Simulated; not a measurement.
Geometry optimisation: input, command and trajectory.

```yaml
crystal:
  lattice:
    - [3.8073574031, 0.0, 0.0]
    - [0.0, 3.8073574031, 0.0]
    - [0.0, 0.0, 6.5686763929]
  atoms:
    - { symbol: "Y", position: [0.5, 0.0, 0.2305] }
    - { symbol: "Y", position: [0.0, 0.5, 0.7695] }
    - { symbol: H, position: [0.5, 0.0, 0.648] }
    - { symbol: H, position: [0.0, 0.5, 0.352] }
    - { symbol: Se, position: [0.0, 0.0, 0.0] }
    - { symbol: Se, position: [0.5, 0.5, 0.0] }
basis:
  ecutwfc: 420
kpoints:
  mp_grid: { grid: [4, 4, 4] }
hamiltonian:
  xc: pbe
scf:
  occupations: { method: gaussian, width: 0.1 }
  lower_state_search: "off"
output:
  forces: true
  stress: true
  eigenvalues: true
relax:
  adjacent_minimum: "off"
  f_tol: 0.04
  max_steps: 70
  cell: { stress_tol: 0.4 }
```

```bash
dft run input.yaml --threads 1 --pin off --max-ram 2560MiB --backend cpu --events-out ev --progress --plain --runs-dir out
```

Method: DFT PBE, scalar-relativistic, plane waves, PAW.

Of 23 frames 10 are shown, positions in Å and forces in eV/Å; the SCF threshold varies from step to step. Steps run on the plane waves of an earlier cell, with a Pulay correction in the pressure. The basis is chosen afresh for the last frame, the zero of the energies, and at times for earlier ones too; energy and pressure step there, also at an unchanged geometry. Here that happened at steps 11 (-48 meV/atom, 2.3 GPa), 23 (-2 meV/atom, 0.1 GPa); the frames before carry an error of that size.

```xyz
6
Lattice="3.8074 0.0000 0.0000 0.0000 3.8074 0.0000 0.0000 0.0000 6.5687" Properties=species:S:1:pos:R:3:forces:R:3 pbc="T T T" step=1 free_energy_over_end_meV_per_atom=1441.54 pressure_GPa=46.23
Y     1.9037    0.0000    1.5141    0.0000    0.0000    9.5417
Y     0.0000    1.9037    5.0546    0.0000    0.0000   -9.5417
H     1.9037    0.0000    4.2565    0.0000    0.0000   -0.4560
H     0.0000    1.9037    2.3122    0.0000    0.0000    0.4560
Se    0.0000    0.0000    0.0000    0.0000    0.0000    0.0000
Se    1.9037    1.9037    0.0000    0.0000    0.0000    0.0000
6
Lattice="4.0941 0.0000 0.0000 0.0000 4.0941 0.0000 0.0000 0.0000 6.5445" Properties=species:S:1:pos:R:3:forces:R:3 pbc="T T T" step=3 free_energy_over_end_meV_per_atom=518.21 pressure_GPa=8.36
Y     2.0471    0.0000    1.8151    0.0000    0.0000    0.9411
Y     0.0000    2.0471    4.7294    0.0000    0.0000   -0.9411
H     2.0471    0.0000    4.0295    0.0000    0.0000   -0.0039
H     0.0000    2.0471    2.5150    0.0000    0.0000    0.0039
Se    0.0000    0.0000    0.0000    0.0000    0.0000    0.0000
Se    2.0471    2.0471    0.0000    0.0000    0.0000    0.0000
6
Lattice="4.6551 0.0000 0.0000 0.0000 4.6551 0.0000 0.0000 0.0000 6.3694" Properties=species:S:1:pos:R:3:forces:R:3 pbc="T T T" step=6 free_energy_over_end_meV_per_atom=314.95 pressure_GPa=0.21
Y     2.3275    0.0000    1.5621    0.0000    0.0000   -0.3515
Y     0.0000    2.3275    4.8073    0.0000    0.0000    0.3515
H     2.3275    0.0000    3.7609    0.0000    0.0000   -0.3511
H     0.0000    2.3275    2.6085    0.0000    0.0000    0.3511
Se    0.0000    0.0000    0.0000    0.0000    0.0000    0.0000
Se    2.3275    2.3275    0.0000    0.0000    0.0000    0.0000
6
Lattice="4.9572 0.0000 0.0000 0.0000 4.9572 0.0000 0.0000 0.0000 5.9235" Properties=species:S:1:pos:R:3:forces:R:3 pbc="T T T" step=8 free_energy_over_end_meV_per_atom=263.80 pressure_GPa=-0.74
Y     2.4786    0.0000    1.2827    0.0000    0.0000    0.2089
Y     0.0000    2.4786    4.6408    0.0000    0.0000   -0.2089
H     2.4786    0.0000    3.3771    0.0000    0.0000   -0.2290
H     0.0000    2.4786    2.5464    0.0000    0.0000    0.2290
Se    0.0000    0.0000    0.0000    0.0000    0.0000    0.0000
Se    2.4786    2.4786    0.0000    0.0000    0.0000    0.0000
6
Lattice="4.9392 0.0000 0.0000 0.0000 4.9392 0.0000 0.0000 0.0000 5.9347" Properties=species:S:1:pos:R:3:forces:R:3 pbc="T T T" step=11 free_energy_over_end_meV_per_atom=214.37 pressure_GPa=2.32
Y     2.4696    0.0000    1.2920    0.0000    0.0000    0.0058
Y     0.0000    2.4696    4.6426    0.0000    0.0000   -0.0058
H     2.4696    0.0000    3.3453    0.0000    0.0000   -0.0006
H     0.0000    2.4696    2.5894    0.0000    0.0000    0.0006
Se    0.0000    0.0000    0.0000    0.0000    0.0000    0.0000
Se    2.4696    2.4696    0.0000    0.0000    0.0000    0.0000
6
Lattice="5.3149 0.0000 0.0000 0.0000 5.3149 0.0000 0.0000 0.0000 5.5112" Properties=species:S:1:pos:R:3:forces:R:3 pbc="T T T" step=13 free_energy_over_end_meV_per_atom=173.43 pressure_GPa=-0.50
Y     2.6575    0.0000    1.0418    0.0000    0.0000   -0.3676
Y     0.0000    2.6575    4.4694    0.0000    0.0000    0.3676
H     2.6575    0.0000    3.0393    0.0000    0.0000    0.1428
H     0.0000    2.6575    2.4719    0.0000    0.0000   -0.1428
Se    0.0000    0.0000    0.0000    0.0000    0.0000    0.0000
Se    2.6575    2.6575    0.0000    0.0000    0.0000    0.0000
6
Lattice="5.5494 0.0000 0.0000 0.0000 5.5494 0.0000 0.0000 0.0000 4.5511" Properties=species:S:1:pos:R:3:forces:R:3 pbc="T T T" step=16 free_energy_over_end_meV_per_atom=81.05 pressure_GPa=-0.60
Y     2.7747    0.0000    0.7142    0.0000    0.0000   -1.1094
Y     0.0000    2.7747    3.8369    0.0000    0.0000    1.1094
H     2.7747    0.0000    2.6935    0.0000    0.0000    0.8006
H     0.0000    2.7747    1.8576    0.0000    0.0000   -0.8006
Se    0.0000    0.0000    0.0000    0.0000    0.0000    0.0000
Se    2.7747    2.7747    0.0000    0.0000    0.0000    0.0000
6
Lattice="5.6129 0.0000 0.0000 0.0000 5.6129 0.0000 0.0000 0.0000 4.2201" Properties=species:S:1:pos:R:3:forces:R:3 pbc="T T T" step=18 free_energy_over_end_meV_per_atom=12.01 pressure_GPa=0.81
Y     2.8064    0.0000    0.4792    0.0000    0.0000   -0.4235
Y     0.0000    2.8064    3.7409    0.0000    0.0000    0.4235
H     2.8064    0.0000    2.5363    0.0000    0.0000    0.2852
H     0.0000    2.8064    1.6838    0.0000    0.0000   -0.2852
Se    0.0000    0.0000    0.0000    0.0000    0.0000    0.0000
Se    2.8064    2.8064    0.0000    0.0000    0.0000    0.0000
6
Lattice="5.6864 0.0000 0.0000 0.0000 5.6864 0.0000 0.0000 0.0000 4.2590" Properties=species:S:1:pos:R:3:forces:R:3 pbc="T T T" step=21 free_energy_over_end_meV_per_atom=2.39 pressure_GPa=-0.12
Y     2.8432    0.0000    0.1981    0.0000    0.0000   -0.0541
Y     0.0000    2.8432    4.0609    0.0000    0.0000    0.0541
H     2.8432    0.0000    2.3172    0.0000    0.0000    0.0417
H     0.0000    2.8432    1.9418    0.0000    0.0000   -0.0417
Se    0.0000    0.0000    0.0000    0.0000    0.0000    0.0000
Se    2.8432    2.8432    0.0000    0.0000    0.0000    0.0000
6
Lattice="5.6956 0.0000 0.0000 0.0000 5.6956 0.0000 0.0000 0.0000 4.2418" Properties=species:S:1:pos:R:3:forces:R:3 pbc="T T T" step=23 free_energy_over_end_meV_per_atom=0.00 pressure_GPa=0.07
Y     2.8478    0.0000    0.1506    0.0000    0.0000    0.0075
Y     0.0000    2.8478    4.0912    0.0000    0.0000   -0.0075
H     2.8478    0.0000    2.2716    0.0000    0.0000   -0.0152
H     0.0000    2.8478    1.9702    0.0000    0.0000    0.0152
Se    0.0000    0.0000    0.0000    0.0000    0.0000    0.0000
Se    2.8478    2.8478    0.0000    0.0000    0.0000    0.0000
```

The start puts this composition into another compound's structure type, which needn't suit it. The cell swells from 15.9 to 22.9 Å³ an atom, so the end can be far from any stable crystal. At the end the space group is P4/nmm (tolerance 0.05 Å).

It took 110 s on 1 thread of Arm Neoverse V2 (shared host), peak memory 0.42 GiB.

The k mesh is coarse.